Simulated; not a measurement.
# RuN: pressure up to the limit of the methods, part 2 of 2

How does RuN (zincblende type) answer strong compression? The runs shown use PAW. Its runs: cell relaxed at zero pressure (PAW); volume scaled by 1 (PAW); volume scaled by 0.9 (PAW and PAW (partial_waves polarizable)); volume scaled by 0.8 (PAW); volume scaled by 0.7 (PAW); volume scaled by 0.6 (PAW); volume scaled by 0.5 (PAW); volume scaled by 0.4 (PAW and PAW (partial_waves polarizable)).

DFT LDA; a cell built from a prototype (zincblende type), not taken from measurement. Earlier steps stand in the parts before.

## 8. Volume scaled by 0.7, PAW

File input.yaml:

```yaml
crystal:
  lattice:
    - [0.0, 1.9849089052, 1.9849089052]
    - [1.9849089052, 0.0, 1.9849089052]
    - [1.9849089052, 1.9849089052, 0.0]
  atoms:
    - { symbol: Ru, position: [0.0, 0.0, 0.0] }
    - { symbol: "N", position: [0.25, 0.25, 0.25] }
kpoints:
  mp_grid: { grid: [17, 17, 17] }
scf:
  occupations: { method: fermi_dirac, width: 0.1 }
hamiltonian:
  xc: lda
  pseudopotentials: { kind: paw }
output:
  forces: true
  stress: true
  eigenvalues: true
  populations: true
```

Started as:

```sh
$ dft run input.yaml --threads 1 --pin off --max-ram 2048MiB --backend cpu --events-out ev --progress --plain --runs-dir out
```

Log, cut to the lines that bear on the results:

```text
[...]
Pseudopotentials: kind: paw
Pseudopotential: Ru, paw, valence charge 16, recommended cutoff 420 eV (normal)
Pseudopotential: N, paw, valence charge 5, recommended cutoff 420 eV (normal)
Functional definition: SPW92
[...]
Crystal: 2 atoms, lattice volume = 15.641 Å³
Basis set: ecut = 420 eV, 331 PW (Γ)
Bands: 15, of which v1, the nominal top of the filled ones, is band 11 counted from 1 (10 counted from 0)
Symmetry: 24 space group operations
Space group: F-43m (ITA 216), of the structure as read, at distance tolerance 2.5e-5 Å
k-points: 165 of 4913 (time reversal used)
[...]
SCF iter   1: F=—  HF=-6128.237980 eV  |F-HF|=—  |Δ(HF+E_count)|=         —  Δρ=2.68e-2  dr2=9.69e-2  ethr=1.77e-3  ⟨swp⟩=5.0  Hψ=14037  notcnv=0
[...]
SCF iter   6: F=-6128.216138 eV  HF=-6128.216138 eV  |F-HF|=2.37e-9  |Δ(HF+E_count)|=   1.26e-7  Δρ=8.74e-6  dr2=2.96e-9  ethr=4.76e-10  ⟨swp⟩=5.2  Hψ=11154  notcnv=0
[...]
SCF converged after 6 iterations
Free energy (F): -6128.216138 eV
[...]
E sigma→0 (E₀):  -6128.198382 eV
Entropy (-TS):   -0.035511 eV (-17.755 meV/atom)
Fermi energy:    27.125683 eV
[...]
--- Forces (eV/Å), atoms counted from 1 ---
  atom   1  Ru     0.00000000     0.00000000    -0.00000000
  atom   2  N      0.00000000     0.00000000     0.00000000
[...]
--- Stress (GPa, compression-positive) ---
      240.131652       0.000000       0.000000
       -0.000000     240.131652      -0.000000
        0.000000      -0.000000     240.131652
  P = ⅓ Tr σ = 240.1317 GPa (2401.317 kbar)
--- Band table (eV; the first three rows and the last of 165) ---
  k-point 0: bands = ["-47.0321", "-16.9512", "-16.9512", "-16.9512", "7.0628", "15.9491", "15.9491", "15.9491", "24.1787", "24.1787", "28.2892", "33.4347", "33.4347", "33.4347", "44.8590"]
[...]
--- Löwdin populations: 2 sites ---
  site symbol       q [e]
     0     Ru     15.4787
     1      N      5.3865
  spilling = 0.006419 (of n_electrons = 21.000000)
```

Wall time 4.8 s (1 thread of Arm Neoverse V1, shared host); peak memory 0.32 GiB.

Read from it: pressure 240.13 GPa; no gap.

## 9. Volume scaled by 0.6, PAW

input.yaml, as its differences from that of step 8:

```diff
@@ -2,5 +2,5 @@
   lattice:
-    - [0.0, 1.9849089052, 1.9849089052]
-    - [1.9849089052, 0.0, 1.9849089052]
-    - [1.9849089052, 1.9849089052, 0.0]
+    - [0.0, 1.8854932572, 1.8854932572]
+    - [1.8854932572, 0.0, 1.8854932572]
+    - [1.8854932572, 1.8854932572, 0.0]
   atoms:
```

Started as:

```sh
$ dft run input.yaml --threads 1 --pin off --max-ram 2048MiB --backend cpu --events-out ev --progress --plain --runs-dir out
```

Log, cut to the lines that bear on the results:

```text
[...]
[... 4 set-up lines as earlier in the session ...]
[...]
Crystal: 2 atoms, lattice volume = 13.406 Å³
Basis set: ecut = 420 eV, 259 PW (Γ)
Bands: 15, of which v1, the nominal top of the filled ones, is band 11 counted from 1 (10 counted from 0)
[... 1 set-up line as earlier in the session ...]
Space group: F-43m (ITA 216), of the structure as read, at distance tolerance 2.4e-5 Å
k-points: 165 of 4913 (time reversal used)
[...]
SCF iter   1: F=—  HF=-6123.481758 eV  |F-HF|=—  |Δ(HF+E_count)|=         —  Δρ=5.58e-2  dr2=2.30e-1  ethr=1.77e-3  ⟨swp⟩=5.0  Hψ=14113  notcnv=0
[...]
SCF iter   6: F=-6123.396634 eV  HF=-6123.396634 eV  |F-HF|=9.38e-9  |Δ(HF+E_count)|=   2.38e-7  Δρ=1.13e-5  dr2=1.32e-8  ethr=4.76e-10  ⟨swp⟩=6.0  Hψ=11438  notcnv=0
[...]
SCF converged after 6 iterations
Free energy (F): -6123.396634 eV
[...]
E sigma→0 (E₀):  -6123.380682 eV
Entropy (-TS):   -0.031903 eV (-15.952 meV/atom)
Fermi energy:    32.487505 eV
[...]
--- Forces (eV/Å), atoms counted from 1 ---
  atom   1  Ru     0.00000000    -0.00000000     0.00000000
  atom   2  N      0.00000000     0.00000000    -0.00000000
[...]
--- Stress (GPa, compression-positive) ---
      475.829334       0.000000       0.000000
        0.000000     475.829334      -0.000000
        0.000000      -0.000000     475.829334
  P = ⅓ Tr σ = 475.8293 GPa (4758.293 kbar)
--- Band table (eV; the first three rows and the last of 165) ---
  k-point 0: bands = ["-42.4779", "-12.2075", "-12.2075", "-12.2075", "11.0824", "19.2475", "19.2475", "19.2475", "28.7685", "28.7685", "33.3291", "39.2935", "39.2935", "39.2935", "51.8830"]
[...]
--- Löwdin populations: 2 sites ---
  site symbol       q [e]
     0     Ru     15.5336
     1      N      5.3196
  spilling = 0.006990 (of n_electrons = 21.000000)
```

It took 4.7 s on 1 thread of Arm Neoverse V1, shared host; peak memory 0.31 GiB.

This run gives: pressure 475.83 GPa; no gap.

## 10. Volume scaled by 0.5, PAW

input.yaml, as its differences from that of step 9:

```diff
@@ -2,5 +2,5 @@
   lattice:
-    - [0.0, 1.8854932572, 1.8854932572]
-    - [1.8854932572, 0.0, 1.8854932572]
-    - [1.8854932572, 1.8854932572, 0.0]
+    - [0.0, 1.7743170872, 1.7743170872]
+    - [1.7743170872, 0.0, 1.7743170872]
+    - [1.7743170872, 1.7743170872, 0.0]
   atoms:
```

Started as:

```sh
$ dft run input.yaml --threads 1 --pin off --max-ram 2048MiB --backend cpu --events-out ev --progress --plain --runs-dir out
```

Log, cut to the lines that bear on the results:

```text
[...]
[... 4 set-up lines as earlier in the session ...]
[...]
Crystal: 2 atoms, lattice volume = 11.172 Å³
Basis set: ecut = 420 eV, 229 PW (Γ)
Bands: 15, of which v1, the nominal top of the filled ones, is band 11 counted from 1 (10 counted from 0)
[... 1 set-up line as earlier in the session ...]
Space group: F-43m (ITA 216), of the structure as read, at distance tolerance 2.2e-5 Å
k-points: 165 of 4913 (time reversal used)
[...]
SCF iter   1: F=—  HF=-6114.361372 eV  |F-HF|=—  |Δ(HF+E_count)|=         —  Δρ=1.57e-1  dr2=9.74e-1  ethr=1.77e-3  ⟨swp⟩=5.4  Hψ=13372  notcnv=0
[...]
SCF iter   7: F=-6113.930003 eV  HF=-6113.930003 eV  |F-HF|=7.47e-9  |Δ(HF+E_count)|=   1.47e-7  Δρ=1.31e-5  dr2=9.95e-9  ethr=4.76e-10  ⟨swp⟩=6.2  Hψ=11808  notcnv=0
[...]
SCF converged after 7 iterations
Free energy (F): -6113.930003 eV
[...]
E sigma→0 (E₀):  -6113.915752 eV
Entropy (-TS):   -0.028501 eV (-14.251 meV/atom)
Fermi energy:    39.857964 eV
[...]
--- Forces (eV/Å), atoms counted from 1 ---
  atom   1  Ru     0.00000000    -0.00000000     0.00000000
  atom   2  N      0.00000000     0.00000000    -0.00000000
[...]
--- Stress (GPa, compression-positive) ---
      934.462337      -0.000000       0.000000
       -0.000000     934.462337       0.000000
        0.000000       0.000000     934.462337
  P = ⅓ Tr σ = 934.4623 GPa (9344.623 kbar)
--- Band table (eV; the first three rows and the last of 165) ---
  k-point 0: bands = ["-36.5936", "-5.8331", "-5.8331", "-5.8331", "17.0197", "23.7294", "23.7294", "23.7294", "34.9579", "34.9579", "40.0359", "46.8140", "46.8140", "46.8140", "60.6215"]
[...]
--- Löwdin populations: 2 sites ---
  site symbol       q [e]
     0     Ru     15.6060
     1      N      5.2302
  spilling = 0.007801 (of n_electrons = 21.000000)
```

Wall time 5 s (1 thread of Arm Neoverse V1, shared host); peak memory 0.3 GiB.

In short: pressure 934.46 GPa; no gap.

## 11. Volume scaled by 0.4, PAW

File input.yaml:

```yaml
crystal:
  lattice:
    - [0.0, 1.6471300758, 1.6471300758]
    - [1.6471300758, 0.0, 1.6471300758]
    - [1.6471300758, 1.6471300758, 0.0]
  atoms:
    - { symbol: Ru, position: [0.0, 0.0, 0.0] }
    - { symbol: "N", position: [0.25, 0.25, 0.25] }
kpoints:
  mp_grid: { grid: [17, 17, 17] }
  band_path:
    path:
      - [0.0, 0.0, 0.0]
      - [-0.5, -0.5, 0.0]
      - [-0.375, -0.375, 0.25]
      - [-0.375, 0.0, 0.375]
      - [0.0, 0.0, 0.0]
      - [0.0, 0.0, 0.5]
      - [-0.5, -0.25, 0.25]
      - [-0.5, -0.5, 0.0]
    npoints: 8
scf:
  occupations: { method: fermi_dirac, width: 0.1 }
hamiltonian:
  xc: lda
  pseudopotentials: { kind: paw }
output:
  forces: true
  stress: true
  eigenvalues: true
  populations: true
  dos: { projected: true, de: 0.2, e_range: [-14, 8] }
```

Started as:

```sh
$ dft run input.yaml --threads 1 --pin off --max-ram 2048MiB --backend cpu --events-out ev --progress --plain --runs-dir out
```

Log, cut to the lines that bear on the results:

```text
[...]
[... 4 set-up lines as earlier in the session ...]
[...]
Crystal: 2 atoms, lattice volume = 8.937 Å³
Basis set: ecut = 420 eV, 169 PW (Γ)
Bands: 15, of which v1, the nominal top of the filled ones, is band 11 counted from 1 (10 counted from 0)
[... 1 set-up line as earlier in the session ...]
Space group: F-43m (ITA 216), of the structure as read, at distance tolerance 2.1e-5 Å
k-points: 165 of 4913 (time reversal used)
[...]
SCF iter   1: F=—  HF=-6101.311222 eV  |F-HF|=—  |Δ(HF+E_count)|=         —  Δρ=5.77e-1  dr2=1.55e1  ethr=1.77e-3  ⟨swp⟩=7.1  Hψ=16217  notcnv=0
[...]
SCF iter   8: F=-6095.068173 eV  HF=-6095.068173 eV  |F-HF|=9.19e-11  |Δ(HF+E_count)|=   6.93e-9  Δρ=1.75e-6  dr2=1.39e-10  ethr=1.31e-10  ⟨swp⟩=2.9  Hψ=9432  notcnv=0
[...]
NSCF: frozen V_eff on 57 k-points
SCF converged after 8 iterations
Free energy (F): -6095.068173 eV
[...]
E sigma→0 (E₀):  -6095.053774 eV
Entropy (-TS):   -0.028797 eV (-14.399 meV/atom)
Fermi energy:    50.541264 eV
[...]
--- Forces (eV/Å), atoms counted from 1 ---
  atom   1  Ru     0.00000000    -0.00000000    -0.00000000
  atom   2  N      0.00000000     0.00000000    -0.00000000
[...]
--- Stress (GPa, compression-positive) ---
     1894.159405      -0.000000       0.000000
        0.000000    1894.159405       0.000000
        0.000000       0.000000    1894.159405
  P = ⅓ Tr σ = 1894.1594 GPa (18941.594 kbar)
--- Band table (eV; the first three rows and the last of 165) ---
  k-point 0: bands = ["-28.8545", "3.1659", "3.1659", "3.1659", "26.5373", "30.1737", "30.1737", "30.1737", "43.7656", "43.7656", "49.4959", "56.8834", "56.8834", "56.8834", "71.6936"]
[...]
--- Löwdin populations: 2 sites ---
  site symbol       q [e]
     0     Ru     15.6976
     1      N      5.1108
  spilling = 0.009126 (of n_electrons = 21.000000)
```

It took 6 s on 1 thread of Arm Neoverse V1, shared host; peak memory 0.29 GiB.

This run gives: pressure 1894.16 GPa; no gap.

Levels at the path's labelled points, in eV from the Fermi level:

```
point  band 7  band 8  band 9  band 10  band 11  band 12  band 13
    Γ  -20.37  -20.37   -6.78    -6.78    -1.05     6.34     6.34
    X   -9.68   -9.68   -4.86    -2.07     1.20     1.20     2.19
    U  -12.73  -11.70   -8.60    -5.51     1.44     5.99     8.07
    K  -12.73  -11.70   -8.60    -5.51     1.44     5.99     8.07
    Γ  -20.37  -20.37   -6.78    -6.78    -1.05     6.34     6.34
    L  -18.35   -9.93   -4.06    -4.06    -2.10     4.38     4.63
    W  -14.91  -14.02   -5.92    -5.04    -0.13     5.68    10.16
    X   -9.68   -9.68   -4.86    -2.07     1.20     1.20     2.19
```

States per cell, counted by energy window (eV from the Fermi level, on a grid of 0.20 eV):

```
from  to  total  Ru 4d  N 2p  N 2s
 -10  -9   0.31   0.22  0.05  0.01
  -9  -8   0.58   0.43  0.08  0.02
  -8  -7   0.49   0.32  0.10  0.02
  -7  -6   0.58   0.38  0.11  0.03
  -6  -5   0.50   0.34  0.09  0.03
  -5  -4   0.61   0.46  0.11  0.01
  -4  -3   0.86   0.65  0.14  0.02
  -3  -2   0.07   0.07  0.00  0.00
  -2  -1   0.22   0.08  0.05  0.04
  -1   0   0.68   0.27  0.22  0.07
   0   1   0.71   0.24  0.23  0.07
   1   2   0.29   0.08  0.10  0.03
   2   3   0.12   0.04  0.04  0.01
   3   4   0.09   0.04  0.03  0.01
   4   5   0.16   0.07  0.04  0.01
```

## 12. Volume scaled by 0.4, PAW (partial_waves polarizable)

File input.yaml:

```yaml
crystal:
  lattice:
    - [0.0, 1.6471300758, 1.6471300758]
    - [1.6471300758, 0.0, 1.6471300758]
    - [1.6471300758, 1.6471300758, 0.0]
  atoms:
    - { symbol: Ru, position: [0.0, 0.0, 0.0] }
    - { symbol: "N", position: [0.25, 0.25, 0.25] }
kpoints:
  mp_grid: { grid: [17, 17, 17] }
scf:
  occupations: { method: fermi_dirac, width: 0.1 }
hamiltonian:
  xc: lda
  pseudopotentials: { kind: paw, partial_waves: polarizable }
output:
  forces: true
  stress: true
  eigenvalues: true
  write_density: true
  write_potential: true
  elf: true
  volumetric_format: npy
```

Started as:

```sh
$ dft run input.yaml --threads 1 --pin off --max-ram 2048MiB --backend cpu --events-out ev --progress --plain --runs-dir out
```

Log, cut to the lines that bear on the results:

```text
[...]
[... 4 set-up lines as earlier in the session ...]
[...]
Crystal: 2 atoms, lattice volume = 8.937 Å³
Basis set: ecut = 420 eV, 169 PW (Γ)
Bands: 15, of which v1, the nominal top of the filled ones, is band 11 counted from 1 (10 counted from 0)
[... 2 set-up lines as earlier in the session ...]
k-points: 165 of 4913 (time reversal used)
[...]
Partial waves of N: polarizable
Partial waves of Ru: polarizable
SCF iter   1: F=—  HF=-6101.316624 eV  |F-HF|=—  |Δ(HF+E_count)|=         —  Δρ=5.78e-1  dr2=1.55e1  ethr=1.77e-3  ⟨swp⟩=7.1  Hψ=16217  notcnv=0
[...]
SCF iter   8: F=-6095.070329 eV  HF=-6095.070329 eV  |F-HF|=8.55e-11  |Δ(HF+E_count)|=   6.93e-9  Δρ=1.67e-6  dr2=1.30e-10  ethr=1.31e-10  ⟨swp⟩=7.0  Hψ=15311  notcnv=0
[...]
SCF converged after 8 iterations
Free energy (F): -6095.070329 eV
[...]
E sigma→0 (E₀):  -6095.055930 eV
Entropy (-TS):   -0.028798 eV (-14.399 meV/atom)
Fermi energy:    50.541327 eV
[...]
--- Forces (eV/Å), atoms counted from 1 ---
  atom   1  Ru     0.00000000    -0.00000000    -0.00000000
  atom   2  N      0.00000000     0.00000000    -0.00000000
[...]
--- Stress (GPa, compression-positive) ---
     1893.954275      -0.000000       0.000000
       -0.000000    1893.954275       0.000000
        0.000000       0.000000    1893.954275
  P = ⅓ Tr σ = 1893.9543 GPa (18939.543 kbar)
--- Band table (eV; the first three rows and the last of 165) ---
  k-point 0: bands = ["-28.8543", "3.1662", "3.1662", "3.1662", "26.5372", "30.1739", "30.1739", "30.1739", "43.7655", "43.7655", "49.4960", "56.8828", "56.8828", "56.8828", "71.6932"]
[...]
```

Run time: 5.8 s. Hardware: 1 thread of Arm Neoverse V1, shared host; peak memory 0.33 GiB.

Read from it: pressure 1893.95 GPa; no gap.

The fields are shown in the conventional cell of this run's space group, carried over from its grid by interpolation.

Density in a lattice plane of the grid's cell (edges 3.29 and 3.29 Å, at 0.000 of the third edge), which holds Ru.

Values in e/Å³, 12 rows by 12 columns:
```
 9.85  8.28  4.82  1.67  0.76  0.49  0.41  0.49  0.76  1.68  4.82  8.27
 6.19  4.82  2.65  1.29  0.91  0.76  0.73  0.76  0.91  1.29  2.66  4.82
 2.00  1.67  1.29  1.20  1.29  1.67  2.00  1.67  1.29  1.20  1.29  1.68
 0.73  0.76  0.91  1.29  2.65  4.82  6.19  4.82  2.66  1.29  0.91  0.76
 0.41  0.49  0.76  1.67  4.82  8.28  9.84  8.27  4.82  1.67  0.76  0.49
 0.33  0.41  0.73  2.00  6.19  9.85 10.84  9.84  6.19  2.00  0.73  0.41
 0.41  0.49  0.76  1.68  4.82  8.27  9.85  8.28  4.82  1.67  0.76  0.49
 0.73  0.76  0.91  1.29  2.66  4.82  6.19  4.82  2.65  1.29  0.91  0.76
 2.00  1.67  1.29  1.20  1.29  1.68  2.00  1.67  1.29  1.20  1.29  1.67
 6.19  4.82  2.66  1.29  0.91  0.76  0.73  0.76  0.91  1.29  2.65  4.82
 9.84  8.27  4.82  1.67  0.76  0.49  0.41  0.49  0.76  1.67  4.82  8.28
10.84  9.84  6.19  2.00  0.73  0.41  0.33  0.41  0.73  2.00  6.19  9.85
```
Columns run along the first of these edges and rows up along the second, over one cell in 12 and 12 even steps from the bottom left corner. Atoms in the plane (fractional): Ru at (0.00, 0.00), Ru at (0.50, 0.50).

ELF in the same plane.

Ten even steps from ' ' (0.09) to '@' (0.66):
```
==++##@@@@##++--::..          ..::--++##@@@@##++
##%%%%%%##**==--::......  ....::::--==**##%%%%%%
@@@@%%##++==----::::::......::::::----==++##%%@@
@@%%##++==--------::::------::::--------==++##%%
**++==------==------==++**++==------==------==++
----::::--------==++##%%@@%%##++==--------::::--
....::::::----==++##%%@@@@@@%%##++==----::::::..
  ....::::--==**##%%%%%%##%%%%%%##**==--::::....
      ..::--++##@@@@##++==++##@@@@##++--::..    
      ..::--**%%@@@@**--..--**@@@@%%**--::..    
      ..::--++##@@@@##++==++##@@@@##++--::..    
  ....::::--==**##%%%%%%##%%%%%%##**==--::......
....::::::----==++##%%@@@@@@%%##++==----::::::..
----::::--------==++##%%@@%%##++==--------::::--
**++==------==------==++**++==------==------==++
@@%%##++==--------::::------::::--------==++##%%
@@@@%%##++==----::::::......::::::----==++##%%@@
##%%%%%%##**==--::::....  ....::::--==**##%%%%%%
==++##@@@@##++--::..          ..::--++##@@@@##++
..--**@@@@%%**--::..          ..::--**%%@@@@**--
```
Columns run along the first of these edges and rows up along the second, over one cell in 24 and 20 even steps from the bottom left corner. Atoms in the plane (fractional): Ru at (0.00, 0.00), Ru at (0.50, 0.50).

Both are smooth fields of the valence electrons: close to the nuclei they are not physical.

Maxima of ELF outside the ion cores: 0.69 beside N, off the lines to its neighbours, 0.5 Å from N; 0.46 between the atoms, 1.4 Å from Ru.

## 13. All runs together

| method | volume over the first | volume (Å³/atom) | pressure (GPa) | SCF cycles, all passes |
| --- | --- | --- | --- | --- |
| PAW | 1 | 11.172 | 0.03 | 6 |
| PAW | 0.9 | 10.055 | 41.02 | 6 |
| PAW | 0.8 | 8.937 | 112.60 | 6 |
| PAW | 0.7 | 7.820 | 240.13 | 6 |
| PAW | 0.6 | 6.703 | 475.83 | 6 |
| PAW | 0.5 | 5.586 | 934.46 | 7 |
| PAW | 0.4 | 4.469 | 1894.16 | 8 |
| PAW (partial_waves polarizable) | 0.9 | 10.055 | 41.02 | 6 |
| PAW (partial_waves polarizable) | 0.4 | 4.469 | 1893.95 | 8 |

## 14. Summary of results

This closing draws on all 2 parts.

| quantity | value |
| --- | --- |
| PAW pressure at 0.4 of the volume | 1894.2 GPa |
| PAW (partial_waves polarizable) pressure at 0.4 of the volume | 1894.0 GPa |
| fitted bulk modulus at zero pressure (PAW) | 329 GPa |
| its pressure derivative | 4.01 |

In words: At 0.4 of the starting volume PAW gives 1894 GPa. A third-order Birch-Murnaghan curve fits the range only roughly (B₀ = 329 GPa, B′ = 4.01, misfit at most 26.09 GPa). A fit over so wide a range leans to the high pressures, so B₀ can be off by several per cent. No all-electron run checks these rows here, and frozen cores can fail under such compression. The ions are at rest, and the electrons smeared by 0.1 eV. RuN has an odd count of electrons, so a run without spin can force a false metal and spoil its energy.
